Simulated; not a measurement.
## ZrGeSe: reading a single point

```xyz
6
Lattice="3.5855 0.0000 0.0000 0.0000 3.5855 0.0000 0.0000 0.0000 8.2537" Properties=species:S:1:pos:R:3 pbc="T T T"
Ge    0.0000    0.0000    0.0000
Ge    1.7927    1.7927    0.0000
Se    0.0000    1.7927    5.2494
Se    1.7927    0.0000    3.0044
Zr    0.0000    1.7927    1.8571
Zr    1.7927    0.0000    6.3967
```

Method: PBE, no spin polarisation; PAW, plane waves to 420 eV, 9×9×4 Γ-centred mesh, gaussian occupations (width 0.2122 eV), atoms fixed.

Problem. Describe some of the short contacts.

Solution. Ge–Ge at 2.54 Å: least valence density 0.41 e/Å³ and ELF 0.54 there. Ge–Zr at 2.58 Å: least valence density 0.42 e/Å³ and ELF 0.39 there. Se–Zr at 2.78 Å: least valence density 0.31 e/Å³ and ELF 0.28 there. Both are smooth PAW fields, read partly inside the augmentation spheres.

Problem. What happens at the Fermi level?

Solution. It is a metal, with about 0.93 states/eV a cell as the mean within 0.25 eV of the Fermi level, mostly Zr d (41 %), Se p (29 %) and Ge p (23 %).

Problem. Which element gives electrons and which takes them?

Solution. Bader charges in e: Zr +1.52, Ge -0.59, Se -0.93. In the mean Zr gives up most and Se takes most.

Problem. What is the formation energy?

Solution. -0.69 eV an atom against the elements' usual phases (free molecules for gases, crystals otherwise, with no correction for O₂ or N₂), so it is bound against them; other compounds may still compete. Relaxing would lower it.

Origin: a known structure type with other elements, at an estimated volume, so it need not be a known compound. Caveats: atoms or cell far from equilibrium; wide smearing.

Cost: the run behind this (6 atoms in its input) needed 42 s of wall time on one thread (processor not recorded). The program was a development build.
